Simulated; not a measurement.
# What DFT gives for SrMoO$_{3}$

```
Mo O Sr
1.0
     4.04906    0.00000    0.00000
     0.00000    4.04906    0.00000
     0.00000    0.00000    4.04906
Mo O Sr
1 3 1
Direct
  0.00000 0.00000 0.00000
  0.50000 0.00000 0.00000
  0.00000 0.50000 0.00000
  0.00000 0.00000 0.50000
  0.50000 0.50000 0.50000
```

The numbers come from plane-wave PAW DFT: PBE, collinear spin, 420 eV, 5×5×5 (shifted by 0.5, 0.5, 0.5 steps) k points, gaussian occupations (width 0.0159 eV). Nothing was relaxed.

Magnetic state (reached from a saved solution, and it need not be the lowest): Mo1 up.

(1) Is it stable against the elements?

(2) What does the stress say?

(3) What happens at the Fermi level?

(4) What do density and ELF say about some of the short contacts?

(5) Give the Bader charges.

Origin: a known structure type with other elements, at an estimated volume, so it need not be a known compound. Caveats: the k mesh is coarse if the cell is a metal.

Answers

(1) -2.36 eV an atom against the elements' usual phases (free molecules for gases, crystals otherwise, with no correction for O₂ or N₂), so it is bound against them; other compounds may still compete. Relaxing would lower it.

(2) The pressure is -5.7 GPa (compression positive), so with the atoms held at these fractions the cell would first shrink.

(3) It is a metal, with about 2.9 states/eV a cell as the mean within 0.25 eV of the Fermi level, mostly Mo d (69 %) and O p (26 %).

(4) Mo–O at 2.02 Å: least valence density 0.73 e/Å³ and ELF 0.20 there. Sr–O at 2.86 Å: least valence density 0.12 e/Å³ and ELF 0.05 there. These are pseudo-fields; inside the PAW spheres they differ from the all-electron ones.

(5) Bader charges in e: Sr +1.61, Mo +2.13, O -1.25. In the mean Mo gives up most and O takes most.

The run behind this (5 atoms in its input) took 63 s (wall time) on one thread (processor not recorded). The program was a development build.
